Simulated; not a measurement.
Level of theory: DFT PBE, scalar-relativistic, plane waves, PAW. Cutoff 420 eV, Γ-centred meshes of about 0.25 Å⁻¹ or finer for metals and 0.3 Å⁻¹ for insulators (2π included), Gaussian smearing. No spin polarisation.

All energies are static (0 K, no zero-point motion).

Two forms of Rb2Se3I were relaxed alike.

A.

```
Rb Se I
1.0
     4.78638   -5.32229    0.00000
     4.78638    5.32229    0.00000
     0.00000    0.00000    5.07713
Rb Se I
2 3 1
Direct
  0.00000 0.50000 0.50000
  0.50000 0.00000 0.50000
  0.37681 0.37681 0.00000
  0.62319 0.62319 0.00000
  0.50000 0.50000 0.50000
  0.00000 0.00000 0.50000
```

B.

```
Rb Se I
1.0
     4.85169    0.00000    0.00000
     0.00000    4.87590    0.00000
     0.00000    0.00000   10.50642
Rb Se I
2 3 1
Direct
  0.00000 0.00000 0.04862
  0.00000 0.50000 0.49007
  0.50000 0.50000 0.82191
  0.50000 0.50000 0.04316
  0.50000 0.00000 0.74881
  0.50000 0.00000 0.34743
```

Task: Which is lower in energy, and by how much?

Result: B is lower, by 33 meV/atom. A has space group Cmmm (No. 65), 43.1 Å³/atom and no gap on its mesh; B has space group Pmm2 (No. 25), 41.4 Å³/atom and no gap. Counting I or Se atoms around Rb (for each partner element, those within 1.25 times its shortest distance or 1.15 times the sum of covalent radii, where it is the nearest in units of that sum or under 1.3; a plus sign parts groups by distance over the sum of covalent radii; a slash parts the counts of unlike sites), A has Rb 8 and B has Rb 12/4+6+2. A holds Se–Se pairs (shortest 2.36 Å); B holds Se–Se chains (shortest 2.32 Å). The denser one is the lower, and pressure would at first widen the difference. Both come from trial cells of a structure search, whose lowest cell (C2, 46.0 Å³/atom) lies 80 meV/atom below the lower of the two.

Spin–orbit coupling, which can matter for I, is left out. In Cmmm, Pmm2 an odd number of electrons in the primitive cell allows no gap without spin; a larger cell or a magnetic state could open one. Cells relaxed within their symmetry can be saddle points. Some types were kept out of the candidates beforehand, so the set may lack a known form.

Timing: 3 of the runs behind this (PBE cell relaxation; inputs of 6 atoms) took 3.8 to 13 min of wall time each, on 1 to 4 threads of Arm Neoverse V1. Launch command of the longest: `dft run input.yaml --threads 4 --pin off --max-ram 10240MiB --backend cpu --events-out ev --progress --plain --runs-dir out`. The hosts were shared, so the times are rough. The program was a development build.
